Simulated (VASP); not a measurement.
# CdS: thermal expansion

CdS, P6_3mc (no. 186), 192 atoms in the cell. PBE, molecular dynamics; PAW potentials Cd, S (PBE set).

Ensemble: NpT; Forces from: machine-learned force field; Force field trained on: 24 atoms, 2x1x2 mesh; Temperatures (K): 125, 250, 375, 500.

## Input

INCAR.step1:
```
ML_LMLFF = T ; ML_MODE = run
IBRION = 0 ; ISYM = 0
ML_OUTBLOCK = 10 ; TEBEG = 125
TEEND = 125 ; MDALGO = 3
ISIF = 3 ; LANGEVIN_GAMMA = 5 5
LANGEVIN_GAMMA_L = 5 ; PMASS = 500
NSW = 15000 ; POTIM = 2.0
RANDOM_SEED = 627151 0 0
```

INCAR.step2, as INCAR.step1 but for:
```
- TEBEG = 125
- TEEND = 125
+ TEBEG = 250
+ TEEND = 250
```

INCAR.step3 to INCAR.step4 change the same tags again: TEBEG = 375, 500; TEEND = 375, 500.

KPOINTS:
```
k-points
0
Gamma
  1 1 1
```

POSCAR.step1:
```
CdS
1.0
   16.6000000000      0.0000000000      0.0000000000
   -8.3000000000     14.3760217028      0.0000000000
    0.0000000000      0.0000000000     20.2110000000
Cd S
96 96
Direct
    0.1666666667      0.0833333333      0.1666666667
    0.1666666667      0.0833333333      0.5000000000
    0.1666666667      0.0833333333      0.8333333333
    0.1666666667      0.3333333333      0.1666666667
    0.1666666667      0.3333333333      0.5000000000
    0.1666666667      0.3333333333      0.8333333333
    0.1666666667      0.5833333333      0.1666666667
    0.1666666667      0.5833333333      0.5000000000
    0.1666666667      0.5833333333      0.8333333333
    0.1666666667      0.8333333333      0.1666666667
    0.1666666667      0.8333333333      0.5000000000
    0.1666666667      0.8333333333      0.8333333333
    0.4166666667      0.0833333333      0.1666666667
    0.4166666667      0.0833333333      0.5000000000
    0.4166666667      0.0833333333      0.8333333333
    0.4166666667      0.3333333333      0.1666666667
    0.4166666667      0.3333333333      0.5000000000
    0.4166666667      0.3333333333      0.8333333333
    0.4166666667      0.5833333333      0.1666666667
    0.4166666667      0.5833333333      0.5000000000
    0.4166666667      0.5833333333      0.8333333333
    0.4166666667      0.8333333333      0.1666666667
    0.4166666667      0.8333333333      0.5000000000
    0.4166666667      0.8333333333      0.8333333333
    0.6666666667      0.0833333333      0.1666666667
    0.6666666667      0.0833333333      0.5000000000
    0.6666666667      0.0833333333      0.8333333333
    0.6666666667      0.3333333333      0.1666666667
    0.6666666667      0.3333333333      0.5000000000
    0.6666666667      0.3333333333      0.8333333333
    0.6666666667      0.5833333333      0.1666666667
    0.6666666667      0.5833333333      0.5000000000
    0.6666666667      0.5833333333      0.8333333333
    0.6666666667      0.8333333333      0.1666666667
    0.6666666667      0.8333333333      0.5000000000
    0.6666666667      0.8333333333      0.8333333333
    0.9166666667      0.0833333333      0.1666666667
    0.9166666667      0.0833333333      0.5000000000
    0.9166666667      0.0833333333      0.8333333333
    0.9166666667      0.3333333333      0.1666666667
    0.9166666667      0.3333333333      0.5000000000
    0.9166666667      0.3333333333      0.8333333333
    0.9166666667      0.5833333333      0.1666666667
    0.9166666667      0.5833333333      0.5000000000
    0.9166666667      0.5833333333      0.8333333333
    0.9166666667      0.8333333333      0.1666666667
    0.9166666667      0.8333333333      0.5000000000
    0.9166666667      0.8333333333      0.8333333333
    0.0833333333      0.1666666667      0.0000000000
    0.0833333333      0.1666666667      0.3333333333
    0.0833333333      0.1666666667      0.6666666667
    0.0833333333      0.4166666667      0.0000000000
    0.0833333333      0.4166666667      0.3333333333
    0.0833333333      0.4166666667      0.6666666667
    0.0833333333      0.6666666667      0.0000000000
    0.0833333333      0.6666666667      0.3333333333
    0.0833333333      0.6666666667      0.6666666667
    0.0833333333      0.9166666667      0.0000000000
    0.0833333333      0.9166666667      0.3333333333
    0.0833333333      0.9166666667      0.6666666667
    0.3333333333      0.1666666667      0.0000000000
    0.3333333333      0.1666666667      0.3333333333
    0.3333333333      0.1666666667      0.6666666667
    0.3333333333      0.4166666667      0.0000000000
    0.3333333333      0.4166666667      0.3333333333
    0.3333333333      0.4166666667      0.6666666667
    0.3333333333      0.6666666667      0.0000000000
    0.3333333333      0.6666666667      0.3333333333
    0.3333333333      0.6666666667      0.6666666667
[... 71 lines left out ...]
    0.9166666667      0.5833333333      0.9583333333
    0.9166666667      0.8333333333      0.2916666667
    0.9166666667      0.8333333333      0.6250000000
    0.9166666667      0.8333333333      0.9583333333
    0.0833333333      0.1666666667      0.1250000000
    0.0833333333      0.1666666667      0.4583333333
    0.0833333333      0.1666666667      0.7916666667
    0.0833333333      0.4166666667      0.1250000000
    0.0833333333      0.4166666667      0.4583333333
    0.0833333333      0.4166666667      0.7916666667
    0.0833333333      0.6666666667      0.1250000000
    0.0833333333      0.6666666667      0.4583333333
    0.0833333333      0.6666666667      0.7916666667
    0.0833333333      0.9166666667      0.1250000000
    0.0833333333      0.9166666667      0.4583333333
    0.0833333333      0.9166666667      0.7916666667
    0.3333333333      0.1666666667      0.1250000000
    0.3333333333      0.1666666667      0.4583333333
    0.3333333333      0.1666666667      0.7916666667
    0.3333333333      0.4166666667      0.1250000000
    0.3333333333      0.4166666667      0.4583333333
    0.3333333333      0.4166666667      0.7916666667
    0.3333333333      0.6666666667      0.1250000000
    0.3333333333      0.6666666667      0.4583333333
    0.3333333333      0.6666666667      0.7916666667
    0.3333333333      0.9166666667      0.1250000000
    0.3333333333      0.9166666667      0.4583333333
    0.3333333333      0.9166666667      0.7916666667
    0.5833333333      0.1666666667      0.1250000000
    0.5833333333      0.1666666667      0.4583333333
    0.5833333333      0.1666666667      0.7916666667
    0.5833333333      0.4166666667      0.1250000000
    0.5833333333      0.4166666667      0.4583333333
    0.5833333333      0.4166666667      0.7916666667
    0.5833333333      0.6666666667      0.1250000000
    0.5833333333      0.6666666667      0.4583333333
    0.5833333333      0.6666666667      0.7916666667
    0.5833333333      0.9166666667      0.1250000000
    0.5833333333      0.9166666667      0.4583333333
    0.5833333333      0.9166666667      0.7916666667
    0.8333333333      0.1666666667      0.1250000000
    0.8333333333      0.1666666667      0.4583333333
    0.8333333333      0.1666666667      0.7916666667
    0.8333333333      0.4166666667      0.1250000000
    0.8333333333      0.4166666667      0.4583333333
    0.8333333333      0.4166666667      0.7916666667
    0.8333333333      0.6666666667      0.1250000000
    0.8333333333      0.6666666667      0.4583333333
    0.8333333333      0.6666666667      0.7916666667
    0.8333333333      0.9166666667      0.1250000000
    0.8333333333      0.9166666667      0.4583333333
    0.8333333333      0.9166666667      0.7916666667
```

Commands (each step's output is kept before the next begins):
```
cat potpaw_PBE.64/Cd/POTCAR potpaw_PBE.64/S/POTCAR > POTCAR
cp ../ML_FF ML_FF
cp INCAR.step1 INCAR
cp POSCAR.step1 POSCAR
mpirun -np 8 vasp_std > vasp.out
cp CONTCAR POSCAR
cp ../ML_FF ML_FF
cp INCAR.step2 INCAR
mpirun -np 8 vasp_std > vasp.out
cp CONTCAR POSCAR
cp ../ML_FF ML_FF
cp INCAR.step3 INCAR
mpirun -np 8 vasp_std > vasp.out
cp CONTCAR POSCAR
cp ../ML_FF ML_FF
cp INCAR.step4 INCAR
mpirun -np 8 vasp_std > vasp.out
```

## Result

- Volume expansion (1/K): 0.0000235
- Heat capacity at constant pressure (kB/atom): 3.10
- Force error on the training data (eV/Å): 0.018
- Energy error on the training data (eV/atom): 0.0008

Averages by temperature:

| Temperature (K) | Volume (Å³/atom) | ± (Å³/atom) | Enthalpy less the first (meV/atom) | Mean square amplitude (Å²) | State |
|---|---|---|---|---|---|
| 125 | 26.095 | 0.004 | 0.0 | 0.0170 | solid |
| 250 | 26.168 | 0.006 | 32.9 | 0.0353 | solid |
| 375 | 26.244 | 0.007 | 66.2 | 0.0549 | solid |
| 500 | 26.326 | 0.009 | 100.1 | 0.0757 | solid |

REPORT:
```
MDALGO =   3
        LANGEVIN_GAMMA =     5.000    5.000
      LANGEVIN_GAMMA_L =     5.000
               SCALING =       0
                 CNEXP =     9.000   14.000
                 PMASS =   500.00000
   LATTICE_CONSTRAINTS =   T T T (X,Y,Z) = 9 degree(s) of freedom
           RANDOM_SEED =            627151                0                0

   original number of atomic DOF:        576
   number of independent constraints:      0
   number of active DOF:                 576

  Atomic velocities initialized by STEP_tb

  Lattice velocities initialized by STEP_tb

========================================
         MD step No.      10
========================================

   p_b>      0.000     -2.327      2.588      0.262

   t_b>    500.000    487.069    149.439    481.875

  >Energies
                    E_tot             E_pot             E_kin               EPS                ES
   e_b>   -0.56578037E+03   -0.57792645E+03    0.12146075E+02    0.00000000E+00    0.00000000E+00

           RANDOM_SEED =            627151            12870                0

[... steps left out ...]

========================================
         MD step No.   15000
========================================

   p_b>      0.000     -4.507      2.649     -1.858

   t_b>    500.000    507.473    409.415    505.964

  >Energies
                    E_tot             E_pot             E_kin               EPS                ES
   e_b>   -0.56306300E+03   -0.57581627E+03    0.12753266E+02    0.00000000E+00    0.00000000E+00

           RANDOM_SEED =            627151           551170               17
```

REPORT.step1:
```
MDALGO =   3
        LANGEVIN_GAMMA =     5.000    5.000
      LANGEVIN_GAMMA_L =     5.000
               SCALING =       0
                 CNEXP =     9.000   14.000
                 PMASS =   500.00000
   LATTICE_CONSTRAINTS =   T T T (X,Y,Z) = 9 degree(s) of freedom
           RANDOM_SEED =            627151                0                0

   original number of atomic DOF:        576
   number of independent constraints:      0
   number of active DOF:                 576

  Atomic velocities initialized by STEP_tb

  Lattice velocities initialized by STEP_tb

========================================
         MD step No.      10
========================================

   p_b>      0.000     20.227      0.506     20.733

   t_b>    125.000     88.738    402.981     93.572

  >Energies
                    E_tot             E_pot             E_kin               EPS                ES
   e_b>   -0.58359503E+03   -0.58595360E+03    0.23585738E+01    0.00000000E+00    0.00000000E+00

           RANDOM_SEED =            627151            12870                0

[... steps left out ...]

========================================
         MD step No.   15000
========================================

   p_b>      0.000     -2.339      0.663     -1.676

   t_b>    125.000    126.416    102.082    126.042

  >Energies
                    E_tot             E_pot             E_kin               EPS                ES
   e_b>   -0.58191860E+03   -0.58509558E+03    0.31769838E+01    0.00000000E+00    0.00000000E+00

           RANDOM_SEED =            627151           551170               17
```

REPORT.step2:
```
MDALGO =   3
        LANGEVIN_GAMMA =     5.000    5.000
      LANGEVIN_GAMMA_L =     5.000
               SCALING =       0
                 CNEXP =     9.000   14.000
                 PMASS =   500.00000
   LATTICE_CONSTRAINTS =   T T T (X,Y,Z) = 9 degree(s) of freedom
           RANDOM_SEED =            627151                0                0

   original number of atomic DOF:        576
   number of independent constraints:      0
   number of active DOF:                 576

  Atomic velocities initialized by STEP_tb

  Lattice velocities initialized by STEP_tb

========================================
         MD step No.      10
========================================

   p_b>      0.000     -1.146      1.224      0.077

   t_b>    250.000    227.348     79.245    225.069

  >Energies
                    E_tot             E_pot             E_kin               EPS                ES
   e_b>   -0.57846026E+03   -0.58413333E+03    0.56730681E+01    0.00000000E+00    0.00000000E+00

           RANDOM_SEED =            627151            12870                0

[... steps left out ...]

========================================
         MD step No.   15000
========================================

   p_b>      0.000     -3.398      1.315     -2.083

   t_b>    250.000    250.698    196.704    249.867

  >Energies
                    E_tot             E_pot             E_kin               EPS                ES
   e_b>   -0.57578241E+03   -0.58208053E+03    0.62981197E+01    0.00000000E+00    0.00000000E+00

           RANDOM_SEED =            627151           551170               17
```

REPORT.step3:
```
MDALGO =   3
        LANGEVIN_GAMMA =     5.000    5.000
      LANGEVIN_GAMMA_L =     5.000
               SCALING =       0
                 CNEXP =     9.000   14.000
                 PMASS =   500.00000
   LATTICE_CONSTRAINTS =   T T T (X,Y,Z) = 9 degree(s) of freedom
           RANDOM_SEED =            627151                0                0

   original number of atomic DOF:        576
   number of independent constraints:      0
   number of active DOF:                 576

  Atomic velocities initialized by STEP_tb

  Lattice velocities initialized by STEP_tb

========================================
         MD step No.      10
========================================

   p_b>      0.000     -1.933      1.922     -0.010

   t_b>    375.000    360.070    115.569    356.309

  >Energies
                    E_tot             E_pot             E_kin               EPS                ES
   e_b>   -0.57213683E+03   -0.58111790E+03    0.89810630E+01    0.00000000E+00    0.00000000E+00

           RANDOM_SEED =            627151            12870                0

[... steps left out ...]

========================================
         MD step No.   15000
========================================

   p_b>      0.000     -4.139      1.975     -2.164

   t_b>    375.000    377.017    298.353    375.807

  >Energies
                    E_tot             E_pot             E_kin               EPS                ES
   e_b>   -0.56954709E+03   -0.57901962E+03    0.94725314E+01    0.00000000E+00    0.00000000E+00

           RANDOM_SEED =            627151           551170               17
```

OSZICAR:
```
10 T=   482. E= -.56578037E+03 F= -.57792645E+03 E0= -.57792645E+03  EK= 0.12146E+02 SP= 0.00E+00 SK= 0.00E+00
     20 T=   460. E= -.56482178E+03 F= -.57642736E+03 E0= -.57642736E+03  EK= 0.11606E+02 SP= 0.00E+00 SK= 0.00E+00
     30 T=   462. E= -.56505033E+03 F= -.57669196E+03 E0= -.57669196E+03  EK= 0.11642E+02 SP= 0.00E+00 SK= 0.00E+00
     40 T=   454. E= -.56486260E+03 F= -.57630124E+03 E0= -.57630124E+03  EK= 0.11439E+02 SP= 0.00E+00 SK= 0.00E+00
     50 T=   443. E= -.56467616E+03 F= -.57584476E+03 E0= -.57584476E+03  EK= 0.11169E+02 SP= 0.00E+00 SK= 0.00E+00
     60 T=   445. E= -.56452457E+03 F= -.57573168E+03 E0= -.57573168E+03  EK= 0.11207E+02 SP= 0.00E+00 SK= 0.00E+00
     70 T=   463. E= -.56471751E+03 F= -.57638072E+03 E0= -.57638072E+03  EK= 0.11663E+02 SP= 0.00E+00 SK= 0.00E+00
     80 T=   474. E= -.56374954E+03 F= -.57569047E+03 E0= -.57569047E+03  EK= 0.11941E+02 SP= 0.00E+00 SK= 0.00E+00
     90 T=   453. E= -.56341445E+03 F= -.57483873E+03 E0= -.57483873E+03  EK= 0.11424E+02 SP= 0.00E+00 SK= 0.00E+00
    100 T=   456. E= -.56320451E+03 F= -.57469693E+03 E0= -.57469693E+03  EK= 0.11492E+02 SP= 0.00E+00 SK= 0.00E+00
[... left out ...]
  12690 T=   488. E= -.56211214E+03 F= -.57441821E+03 E0= -.57441821E+03  EK= 0.12306E+02 SP= 0.00E+00 SK= 0.00E+00
  13080 T=   542. E= -.56166939E+03 F= -.57534147E+03 E0= -.57534147E+03  EK= 0.13672E+02 SP= 0.00E+00 SK= 0.00E+00
  13460 T=   489. E= -.56214340E+03 F= -.57446771E+03 E0= -.57446771E+03  EK= 0.12324E+02 SP= 0.00E+00 SK= 0.00E+00
  13850 T=   475. E= -.56363199E+03 F= -.57560093E+03 E0= -.57560093E+03  EK= 0.11969E+02 SP= 0.00E+00 SK= 0.00E+00
  14230 T=   532. E= -.56186367E+03 F= -.57527024E+03 E0= -.57527024E+03  EK= 0.13407E+02 SP= 0.00E+00 SK= 0.00E+00
  14620 T=   493. E= -.56163643E+03 F= -.57405045E+03 E0= -.57405045E+03  EK= 0.12414E+02 SP= 0.00E+00 SK= 0.00E+00
  15000 T=   506. E= -.56306300E+03 F= -.57581627E+03 E0= -.57581627E+03  EK= 0.12753E+02 SP= 0.00E+00 SK= 0.00E+00
```

OSZICAR.step1:
```
10 T=    94. E= -.58359503E+03 F= -.58595360E+03 E0= -.58595360E+03  EK= 0.23586E+01 SP= 0.00E+00 SK= 0.00E+00
     20 T=    92. E= -.58322793E+03 F= -.58555818E+03 E0= -.58555818E+03  EK= 0.23302E+01 SP= 0.00E+00 SK= 0.00E+00
     30 T=   124. E= -.58333989E+03 F= -.58646846E+03 E0= -.58646846E+03  EK= 0.31286E+01 SP= 0.00E+00 SK= 0.00E+00
     40 T=   107. E= -.58328792E+03 F= -.58599468E+03 E0= -.58599468E+03  EK= 0.27068E+01 SP= 0.00E+00 SK= 0.00E+00
     50 T=    95. E= -.58303782E+03 F= -.58543038E+03 E0= -.58543038E+03  EK= 0.23926E+01 SP= 0.00E+00 SK= 0.00E+00
     60 T=   103. E= -.58292098E+03 F= -.58550815E+03 E0= -.58550815E+03  EK= 0.25872E+01 SP= 0.00E+00 SK= 0.00E+00
     70 T=    95. E= -.58286416E+03 F= -.58526044E+03 E0= -.58526044E+03  EK= 0.23963E+01 SP= 0.00E+00 SK= 0.00E+00
     80 T=    87. E= -.58256712E+03 F= -.58476602E+03 E0= -.58476602E+03  EK= 0.21989E+01 SP= 0.00E+00 SK= 0.00E+00
     90 T=    96. E= -.58232716E+03 F= -.58475888E+03 E0= -.58475888E+03  EK= 0.24317E+01 SP= 0.00E+00 SK= 0.00E+00
    100 T=   104. E= -.58223940E+03 F= -.58485156E+03 E0= -.58485156E+03  EK= 0.26122E+01 SP= 0.00E+00 SK= 0.00E+00
[... left out ...]
  12690 T=   128. E= -.58159666E+03 F= -.58481717E+03 E0= -.58481717E+03  EK= 0.32205E+01 SP= 0.00E+00 SK= 0.00E+00
  13080 T=   126. E= -.58175511E+03 F= -.58492775E+03 E0= -.58492775E+03  EK= 0.31726E+01 SP= 0.00E+00 SK= 0.00E+00
  13460 T=   119. E= -.58165400E+03 F= -.58465086E+03 E0= -.58465086E+03  EK= 0.29969E+01 SP= 0.00E+00 SK= 0.00E+00
  13850 T=   121. E= -.58196824E+03 F= -.58501475E+03 E0= -.58501475E+03  EK= 0.30465E+01 SP= 0.00E+00 SK= 0.00E+00
  14230 T=   129. E= -.58174232E+03 F= -.58500106E+03 E0= -.58500106E+03  EK= 0.32587E+01 SP= 0.00E+00 SK= 0.00E+00
  14620 T=   123. E= -.58142309E+03 F= -.58451515E+03 E0= -.58451515E+03  EK= 0.30921E+01 SP= 0.00E+00 SK= 0.00E+00
  15000 T=   126. E= -.58191860E+03 F= -.58509558E+03 E0= -.58509558E+03  EK= 0.31770E+01 SP= 0.00E+00 SK= 0.00E+00
```

OSZICAR.step2:
```
10 T=   225. E= -.57846026E+03 F= -.58413333E+03 E0= -.58413333E+03  EK= 0.56731E+01 SP= 0.00E+00 SK= 0.00E+00
     20 T=   201. E= -.57793469E+03 F= -.58301025E+03 E0= -.58301025E+03  EK= 0.50756E+01 SP= 0.00E+00 SK= 0.00E+00
     30 T=   217. E= -.57799429E+03 F= -.58345992E+03 E0= -.58345992E+03  EK= 0.54656E+01 SP= 0.00E+00 SK= 0.00E+00
     40 T=   207. E= -.57779032E+03 F= -.58300507E+03 E0= -.58300507E+03  EK= 0.52148E+01 SP= 0.00E+00 SK= 0.00E+00
     50 T=   194. E= -.57751621E+03 F= -.58240122E+03 E0= -.58240122E+03  EK= 0.48850E+01 SP= 0.00E+00 SK= 0.00E+00
     60 T=   206. E= -.57733410E+03 F= -.58251803E+03 E0= -.58251803E+03  EK= 0.51839E+01 SP= 0.00E+00 SK= 0.00E+00
     70 T=   212. E= -.57736973E+03 F= -.58271515E+03 E0= -.58271515E+03  EK= 0.53454E+01 SP= 0.00E+00 SK= 0.00E+00
     80 T=   218. E= -.57676516E+03 F= -.58227160E+03 E0= -.58227160E+03  EK= 0.55064E+01 SP= 0.00E+00 SK= 0.00E+00
     90 T=   213. E= -.57657232E+03 F= -.58195348E+03 E0= -.58195348E+03  EK= 0.53812E+01 SP= 0.00E+00 SK= 0.00E+00
    100 T=   213. E= -.57642546E+03 F= -.58180086E+03 E0= -.58180086E+03  EK= 0.53754E+01 SP= 0.00E+00 SK= 0.00E+00
[... left out ...]
  12690 T=   254. E= -.57514579E+03 F= -.58155309E+03 E0= -.58155309E+03  EK= 0.64073E+01 SP= 0.00E+00 SK= 0.00E+00
  13080 T=   260. E= -.57527138E+03 F= -.58182959E+03 E0= -.58182959E+03  EK= 0.65582E+01 SP= 0.00E+00 SK= 0.00E+00
  13460 T=   238. E= -.57524962E+03 F= -.58124612E+03 E0= -.58124612E+03  EK= 0.59965E+01 SP= 0.00E+00 SK= 0.00E+00
  13850 T=   244. E= -.57584041E+03 F= -.58198336E+03 E0= -.58198336E+03  EK= 0.61430E+01 SP= 0.00E+00 SK= 0.00E+00
  14230 T=   261. E= -.57527179E+03 F= -.58184604E+03 E0= -.58184604E+03  EK= 0.65743E+01 SP= 0.00E+00 SK= 0.00E+00
  14620 T=   245. E= -.57483761E+03 F= -.58100943E+03 E0= -.58100943E+03  EK= 0.61718E+01 SP= 0.00E+00 SK= 0.00E+00
  15000 T=   250. E= -.57578241E+03 F= -.58208053E+03 E0= -.58208053E+03  EK= 0.62981E+01 SP= 0.00E+00 SK= 0.00E+00
```

OSZICAR.step3:
```
10 T=   356. E= -.57213683E+03 F= -.58111790E+03 E0= -.58111790E+03  EK= 0.89811E+01 SP= 0.00E+00 SK= 0.00E+00
     20 T=   331. E= -.57144389E+03 F= -.57978474E+03 E0= -.57978474E+03  EK= 0.83409E+01 SP= 0.00E+00 SK= 0.00E+00
     30 T=   338. E= -.57161626E+03 F= -.58014768E+03 E0= -.58014768E+03  EK= 0.85314E+01 SP= 0.00E+00 SK= 0.00E+00
     40 T=   330. E= -.57140095E+03 F= -.57972591E+03 E0= -.57972591E+03  EK= 0.83250E+01 SP= 0.00E+00 SK= 0.00E+00
     50 T=   318. E= -.57115816E+03 F= -.57916700E+03 E0= -.57916700E+03  EK= 0.80088E+01 SP= 0.00E+00 SK= 0.00E+00
     60 T=   326. E= -.57099549E+03 F= -.57920416E+03 E0= -.57920416E+03  EK= 0.82087E+01 SP= 0.00E+00 SK= 0.00E+00
     70 T=   334. E= -.57111620E+03 F= -.57954574E+03 E0= -.57954574E+03  EK= 0.84295E+01 SP= 0.00E+00 SK= 0.00E+00
     80 T=   346. E= -.57031276E+03 F= -.57904484E+03 E0= -.57904484E+03  EK= 0.87321E+01 SP= 0.00E+00 SK= 0.00E+00
     90 T=   334. E= -.57007571E+03 F= -.57850578E+03 E0= -.57850578E+03  EK= 0.84301E+01 SP= 0.00E+00 SK= 0.00E+00
    100 T=   335. E= -.56990126E+03 F= -.57833328E+03 E0= -.57833328E+03  EK= 0.84320E+01 SP= 0.00E+00 SK= 0.00E+00
[... left out ...]
  12690 T=   376. E= -.56866212E+03 F= -.57814007E+03 E0= -.57814007E+03  EK= 0.94780E+01 SP= 0.00E+00 SK= 0.00E+00
  13080 T=   400. E= -.56861062E+03 F= -.57868457E+03 E0= -.57868457E+03  EK= 0.10074E+02 SP= 0.00E+00 SK= 0.00E+00
  13460 T=   362. E= -.56876833E+03 F= -.57788594E+03 E0= -.57788594E+03  EK= 0.91176E+01 SP= 0.00E+00 SK= 0.00E+00
  13850 T=   363. E= -.56974550E+03 F= -.57888808E+03 E0= -.57888808E+03  EK= 0.91426E+01 SP= 0.00E+00 SK= 0.00E+00
  14230 T=   395. E= -.56865501E+03 F= -.57861041E+03 E0= -.57861041E+03  EK= 0.99554E+01 SP= 0.00E+00 SK= 0.00E+00
  14620 T=   368. E= -.56827537E+03 F= -.57754050E+03 E0= -.57754050E+03  EK= 0.92651E+01 SP= 0.00E+00 SK= 0.00E+00
  15000 T=   376. E= -.56954709E+03 F= -.57901962E+03 E0= -.57901962E+03  EK= 0.94725E+01 SP= 0.00E+00 SK= 0.00E+00
```

Limits: the forces come from a machine-learned force field (ML_FF) trained on 24 atoms, 2x1x2 mesh in a run that isn't shown, not from a calculation at each step; the nuclei move classically: heat capacities belong near 3 kB/atom at any temperature, so values far from it show a badly sampled run, and the expansion is too large well below the Debye temperature.

VASP 6.6.1 took 442 s on 8 cores (Intel Xeon Platinum 8488C (Sapphire Rapids)), a shared host.
